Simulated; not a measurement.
Is this Mg3ZnS4 structure a true minimum?

The structure comes from a generated guess, relaxed at this level; another structure or a mixture of phases may lie lower.

Level of theory: DFT PBE, scalar-relativistic, plane waves, PAW. Plane waves to 420 eV, a k mesh through Γ of 8×8×8 on the computed 8-atom cell and Gaussian smearing (0.01 eV); no spin polarisation.

The cell below (8 atoms, space group Pm-3m (No. 221)) is relaxed within its symmetry.

```yaml
crystal:
  lattice:
    - [5.20155, 0.00000, 0.00000]
    - [0.00000, 5.20155, 0.00000]
    - [0.00000, 0.00000, 5.20155]
  atoms:
    - { symbol: Mg, position: [0.00000, 0.00000, 0.50000] }
    - { symbol: Mg, position: [0.50000, 0.00000, 0.00000] }
    - { symbol: Mg, position: [0.00000, 0.50000, 0.00000] }
    - { symbol: Zn, position: [0.50000, 0.50000, 0.50000] }
    - { symbol: S, position: [0.50000, 0.50000, 0.00000] }
    - { symbol: S, position: [0.00000, 0.50000, 0.50000] }
    - { symbol: S, position: [0.50000, 0.00000, 0.50000] }
    - { symbol: S, position: [0.00000, 0.00000, 0.00000] }
```

For the test it was strained at random (σ = 1.5 % a component), the atoms were moved at random (σ = 0.05 Å), and all was relaxed again on a coarse 4×4×4 mesh (in the run’s order of axes) with 0.20 eV smearing, with no symmetry imposed.

Task: Does it come back?

Result: It returns, within 1 meV/atom of the unmoved cell on that mesh and with the same symmetry when read at 0.1 Å (Pm at 0.01 Å, so small strains and shifts remain). No instability shows in this cell; modes of other wave vectors, which need another repeat, aren't tested. Another cell of Mg3ZnS4 relaxed alike, in P-43m, lies 66 meV/atom lower, so this cell isn't the stable form at this level.

Wall-clock times with 8 atoms in the input, where recorded: PBE single point, 2.1 s; PBE cell relaxation (3 runs), 15 to 56 s each. They ran on one thread of Intel Xeon 6975P-C (Granite Rapids). Launch command: `dft run input.yaml --threads 1 --pin off --max-ram 2560MiB --backend cpu --events-out ev --progress --plain --runs-dir out`. Each time covers all that its run computed. The hosts were shared, and the program was a development build.
